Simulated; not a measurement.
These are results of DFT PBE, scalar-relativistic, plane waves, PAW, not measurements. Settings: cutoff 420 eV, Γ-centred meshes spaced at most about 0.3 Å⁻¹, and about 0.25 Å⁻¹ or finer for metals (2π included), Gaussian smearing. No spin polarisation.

These are static total energies at zero pressure.

Two relaxed structures of BeTeS4:

A.

```yaml
crystal:
  lattice:
    - [2.65947, -5.37702, 0.00000]
    - [2.65947, 5.37702, 0.00000]
    - [0.00000, 0.00000, 9.16025]
  atoms:
    - { symbol: Be, position: [0.31703, 0.68297, 0.75000] }
    - { symbol: Be, position: [0.68297, 0.31703, 0.25000] }
    - { symbol: Te, position: [0.00000, 0.00000, 0.00000] }
    - { symbol: Te, position: [0.00000, 0.00000, 0.50000] }
    - { symbol: S, position: [0.24959, 0.75041, 0.97190] }
    - { symbol: S, position: [0.24959, 0.75041, 0.52810] }
    - { symbol: S, position: [0.71221, 0.75953, 0.75000] }
    - { symbol: S, position: [0.24047, 0.28779, 0.75000] }
    - { symbol: S, position: [0.75041, 0.24959, 0.47190] }
    - { symbol: S, position: [0.75041, 0.24959, 0.02810] }
    - { symbol: S, position: [0.28779, 0.24047, 0.25000] }
    - { symbol: S, position: [0.75953, 0.71221, 0.25000] }
```

B.

```yaml
crystal:
  lattice:
    - [4.17040, 0.00000, 0.00000]
    - [1.23974, 4.79453, 0.00000]
    - [0.50041, 2.25278, 7.21789]
  atoms:
    - { symbol: Be, position: [0.50000, 0.00000, 0.50000] }
    - { symbol: Te, position: [0.00000, 0.50000, 0.50000] }
    - { symbol: S, position: [0.78711, 0.05039, 0.73504] }
    - { symbol: S, position: [0.21289, 0.94961, 0.26496] }
    - { symbol: S, position: [0.77797, 0.27109, 0.26499] }
    - { symbol: S, position: [0.22203, 0.72891, 0.73501] }
```

Question: Which would you expect to be lower, and how large is the difference?

Answer: B is lower, by 53 meV/atom. A has space group Cmcm (No. 63), 21.8 Å³/atom and no gap on its mesh; B has space group P-1 (No. 2), 24.1 Å³/atom and a gap of 0.34 eV. Counting S atoms around Be and Te (those within 1.25 times the shortest such distance or 1.15 times the sum of covalent radii, 1.27 where that leaves under three), A has Be 4, Te 6 and B has Be 4, Te 4. B holds S–S pairs (shortest 2.09 Å); in A the shortest S–S distance is 2.51 Å, near bonding range too. In A, Be has 4 S at 2.12–2.16 Å; around Te lie 6 S at 2.70 Å; S on its first site is surrounded by 1 Be at 2.16 Å, 1 Te at 2.70 Å and 2 S at 2.71 Å; 1 more site not described. In B, Be is surrounded by 4 S at 2.32 Å and 2 Te at 2.81 Å; Te has 4 S at 2.70 Å and 2 Be at 2.81 Å; S on its first site is surrounded by 1 S at 2.09 Å, 1 Be at 2.32 Å and 1 Te at 2.70 Å; 1 more site not described. Both come from invented guesses. The lowest form computed isn't among them: it has space group P2/c (No. 13), 29.7 Å³/atom and lies 130 meV/atom below the best shown.

Weakly bound directions are ill-defined at this level, which has no dispersion term (P-1), and this can change margins and order among such cells. These runs have no spin–orbit coupling, which can matter for Te. Kohn–Sham gaps at this level usually fall short of measured ones. The missing spin–orbit coupling can work the other way here. Cells relaxed within their symmetry can be saddle points. Some types were kept out of the candidates beforehand, so the set may lack a known form.
